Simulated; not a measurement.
Crystal: AgAu.

```
Ag Au
1.0
     2.91800    0.00000    0.00000
     0.00000    2.91800    0.00000
     0.00000    0.00000    4.18952
Ag Au
1 1
Cartesian
  0.0000 0.0000 0.0000
  1.4590 1.4590 2.0948
```

The cell was built by a generator and needn't be a form met in nature.

Program: an electronic-structure code. Alike in all runs: potentials or basis built-in PAW; no spin polarisation; cell as given; k mesh 5 × 5 × 3; smearing fermi-dirac 0.05 eV; the mesh is coarse, so values aren't converged.

Order these runs on this cell by their pressure, lowest first.
A. level HSE03; cutoff (eV) 420; points for each segment of the path 4
B. level r2SCANh; cutoff (eV) 500
C. level B3LYP; cutoff (eV) 420
D. level HSEsol; cutoff (eV) 420; points for each segment of the path 4
E. level HF; cutoff (eV) 420

D (-6.5 GPa), B (-3.1 GPa), A (-1.4 GPa), C (5.8 GPa), E (13.4 GPa).

Caveats: all runs use coarse meshes; the PAW data sets come from PBE, with cores solved anew for the run's functional, which leaves a small shift of forces and pressure; the thresholds are loose for stress.

Run times: 5 timed runs behind this (inputs of 2 atoms) needed 9.2 to 94 s of wall time each (median 52 s), on 2 threads of various AMD EPYC, Arm Neoverse and Intel Xeon processors, plus one NVIDIA H100 GPU for 3 of the runs. The hosts were shared with other jobs. The program was a development build.
